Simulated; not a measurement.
input.yaml

```yaml
crystal:
  lattice:
    - [-1.4991761207, 1.4991761207, 1.4991761207]
    - [1.4991761207, -1.4991761207, 1.4991761207]
    - [1.4991761207, 1.4991761207, -1.4991761207]
  atoms:
    - { symbol: V, position: [0.0, 0.0, 0.0] }
hamiltonian:
  xc: pbe
  pseudopotentials:
    kind: paw
    paw:
      V: "pseudopotentials/V.paw"
basis:
  ecutwfc: 250
  fft_grid_basis: typed
kpoints:
  mp_grid: { grid: [15, 15, 15], shift: [0, 0, 0] }
magnetization:
  spin_polarized: false
scf:
  occupations: { method: fermi_dirac, width: 0.1 }
  lower_state_search: "off"
output:
  stress: true
```

Terminal output

```
Warning: basis.ecutwfc = 250 eV is below the records' recommended 420 eV, and the density's cutoff is lower with it unless basis.ecutrho_ratio is high enough to keep the records' density cutoff: compare with a run at a higher cutoff
Engine: dft, x86_64-unknown-linux-gnu
Pseudopotentials: kind: paw
Pseudopotential: V, paw, valence charge 13, recommended cutoff 420 eV (normal) 
Functional definition: PBE
  parameter kappa = 0.804
  parameter beta = 0.06672455060314922
  exchange = pbe_x(kappa = kappa, mu = beta*pi^2/3)
  correlation = pbe_c(beta = beta)
Crystal: 1 atoms, lattice volume = 13.478 Å³
Basis set: ecut = 250 eV, 135 PW (Γ)
Bands: 11, of which v1, the nominal top of the filled ones, is band 7 counted from 1 (6 counted from 0)
Symmetry: 48 space group operations
Space group: Im-3m (ITA 229), of the structure as read, at distance tolerance 2.4e-5 Å
k-points: 120 of 3375
Non-local potential: V, projectors of the file, l = 0: 3, l = 1: 2, l = 2: 3, l = 3: 1
PAW form: soft (Blöchl's): semilocal exchange-correlation on the pseudo side does not see the compensation charge
PAW one-centre angular grid: V, 590 points (default); XC on 64 Gauss nodes
Initial density: superposition of atomic densities (neutral atoms: chi_scale 0, normalization atom), corrected by the library's trained network
Initial wavefunctions: pseudopotential atomic-orbital guess
Functional: x = pbe(κ = 0.804, μ = 0.2195149727645171), c = pbe(β = 0.06672455060314922)
SCF iter   1: F=—  HF=-2911.206255 eV  |F-HF|=—  |Δ(HF+E_count)|=         —  Δρ=3.49e-2  dr2=6.26e-2  ethr=1.77e-3  ⟨swp⟩=3.9  Hψ=6544  notcnv=0
SCF iter   2: F=—  HF=-2911.149327 eV  |F-HF|=—  |Δ(HF+E_count)|=   5.69e-2  Δρ=2.08e-2  dr2=5.23e-2  ethr=4.81e-4  ⟨swp⟩=2.0  Hψ=3586  notcnv=0  defer=4
SCF iter   3: F=—  HF=-2911.139784 eV  |F-HF|=—  |Δ(HF+E_count)|=   9.54e-3  Δρ=5.05e-3  dr2=8.78e-4  ethr=4.02e-4  ⟨swp⟩=2.1  Hψ=2042  notcnv=0  defer=4
SCF iter   4: F=—  HF=-2911.138378 eV  |F-HF|=—  |Δ(HF+E_count)|=   1.41e-3  Δρ=1.21e-3  dr2=6.05e-5  ethr=6.75e-6  ⟨swp⟩=2.0  Hψ=2104  notcnv=0  defer=4
SCF iter   5: F=—  HF=-2911.138314 eV  |F-HF|=—  |Δ(HF+E_count)|=   6.35e-5  Δρ=1.47e-4  dr2=8.13e-7  ethr=4.65e-7  ⟨swp⟩=2.0  Hψ=2107  notcnv=0  defer=4
SCF iter   6: F=-2911.138313 eV  HF=-2911.138313 eV  |F-HF|=4.47e-9  |Δ(HF+E_count)|=   7.68e-7  Δρ=9.20e-6  dr2=2.77e-9  ethr=7.69e-10  ⟨swp⟩=3.8  Hψ=3585  notcnv=0
SCF 1 converged in 6 iterations: F = -2911.138313 eV  dr2 = 2.77e-9
SCF converged after 6 iterations
Free energy (F): -2911.138313 eV
Harris-Foulkes:  -2911.138313 eV  (|F-HF|=4.47e-9)
Internal energy: -2911.081163 eV  (E = F + TS)
E sigma→0 (E₀):  -2911.109738 eV
Entropy (-TS):   -0.057150 eV (-57.150 meV/atom)
Fermi energy:    16.487783 eV
--- Per-component energies (eV) ---
  E_band       = -148.349119
  E_kinetic    = 339.789571
  E_local      = -896.123331  (includes V_loc(G=0)·N_el)
  E_nonlocal   = -42.267138
  E_hartree    = 411.591475
  E_xc         = -130.863484
  E_vxc        = -165.920343  (∫ρ·V_xc dr)
  E_paw        = -1116.362976  (= ΣΔE_a)
  E_vpaw       = -207.012626  (= ΣTr[D̂ρ^β])
  E_aug_tail   = 0.002629  (compensation charges beyond the density's cutoff)
  E_ewald      = -1476.847910
  E_smearing   = -0.057150  (= −TS)
  E_closure    = -0.000000  (closes the sum)
  Σ components = -2911.138313   (vs F -2911.138313, Δ=0.00e0)
--- Stress (GPa, compression-positive) ---
        2.527411      -0.000000       0.000000
       -0.000000       2.527411       0.000000
        0.000000       0.000000       2.527411
  P = ⅓ Tr σ = 2.5274 GPa (25.274 kbar)
```

Command:

```sh
dft run input.yaml --threads 1 --pin off --max-ram 3584MiB --backend cpu --events-out ev --progress --plain --runs-dir out
```

On 1 thread of Intel(R) Xeon(R) Platinum 8259CL CPU @ 2.50GHz (Skylake/Cascade Lake) (shared host) this took about 1 s of wall time and 1 s of CPU time.
